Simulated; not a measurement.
Start of a relaxation of Be7S:

```yaml
crystal:
  lattice:
    - [6.80918, 0.00000, 0.00000]
    - [0.00000, 3.12365, 2.05906]
    - [0.00000, -3.12365, 2.05906]
  atoms:
    - { symbol: Be, position: [0.50000, 0.29488, 0.07368] }
    - { symbol: Be, position: [0.50000, 0.07368, 0.29488] }
    - { symbol: Be, position: [0.77478, 0.03436, 0.03436] }
    - { symbol: Be, position: [0.22522, 0.03436, 0.03436] }
    - { symbol: Be, position: [0.26523, 0.50584, 0.50584] }
    - { symbol: Be, position: [0.73477, 0.50584, 0.50584] }
    - { symbol: Be, position: [0.00000, 0.85235, 0.85235] }
    - { symbol: S, position: [0.00000, 0.31859, 0.31859] }
```

Level of theory: DFT PBE, scalar-relativistic, plane waves, PAW. Cutoff 420 eV, Gaussian smearing, Γ-centred meshes. Cell and atoms relax first on a coarse mesh, the cell is then made exact in the group found at 0.06 to 0.08 Å, and last on a converged mesh; the steps can't lower the symmetry of their start. No spin polarisation.

A guess keeps its type if space group and coordination stay and the shape of the cell changes little (axis ratios within about 15 %, angles within 6°); the volume may change.

Problem. Does it keep its structure type, or change into something else?

Solution. It doesn't keep its type. The symmetry goes from Amm2 (No. 38) to Cmmm (No. 65). The volume per atom shrinks by 12.5 %, from 10.9 to 9.6 Å³. The shortest distance goes from 1.38 Å (Be–Be) to 2.15 Å (Be–Be). Counting neighbours within 15 % of an atom's shortest distance, the start has Be 1/3/5, S 6 and the end Be 8/11, S 8. In detail, at the end around Be on a site of symmetry m2m lie 10 Be at 2.16–2.21 Å, 1 Be at 2.36 Å and 1 Be at 2.59 Å; Be on a site of symmetry m is surrounded by 9 Be at 2.15–2.48 Å, 1 S at 2.38 Å and 1 Be at 2.83 Å; around S lie 2 Be at 2.21 Å and 6 Be at 2.38–2.47 Å; 1 more site not described.

```cif
data_structure
_symmetry_space_group_name_H-M 'Cmmm'
_symmetry_Int_Tables_number 65
_cell_length_a 4.4182
_cell_length_b 4.9491
_cell_length_c 7.0069
_cell_angle_alpha 90.000
_cell_angle_beta 90.000
_cell_angle_gamma 90.000
_cell_volume 153.21
loop_
_atom_site_label
_atom_site_type_symbol
_atom_site_symmetry_multiplicity
_atom_site_Wyckoff_symbol
_atom_site_fract_x
_atom_site_fract_y
_atom_site_fract_z
_atom_site_occupancy
Be1 Be 4 j 0.50000 0.73807 0.50000 1
Be2 Be 8 o 0.74352 0.00000 0.29809 1
Be3 Be 2 b 0.50000 0.00000 0.00000 1
S1 S 2 a 0.00000 0.00000 0.00000 1
```

The last run used a 10×10×6 mesh (in the run's order of axes) for its 8-atom cell and Gaussian smearing of 0.10 eV. A later test with randomly moved atoms led to a structure 26 meV/atom lower, so this end is a saddle point or a shallow minimum. Another cell of the same search, in Amm2, lies 26 meV/atom lower, so this cell isn't the stable form at this level.

In counts of neighbours, a slash parts the counts of unlike sites.

Time and hardware: 3 of the runs behind this (PBE cell relaxation; inputs of 8 atoms) took 23 s to 1.7 min of wall time each, on one thread of AMD EPYC 7R43 (Zen 3). Launch command: `dft run input.yaml --threads 1 --pin off --max-ram 2560MiB --backend cpu --events-out ev --progress --plain --runs-dir out`. The hosts were shared with other jobs. The program was a development build.
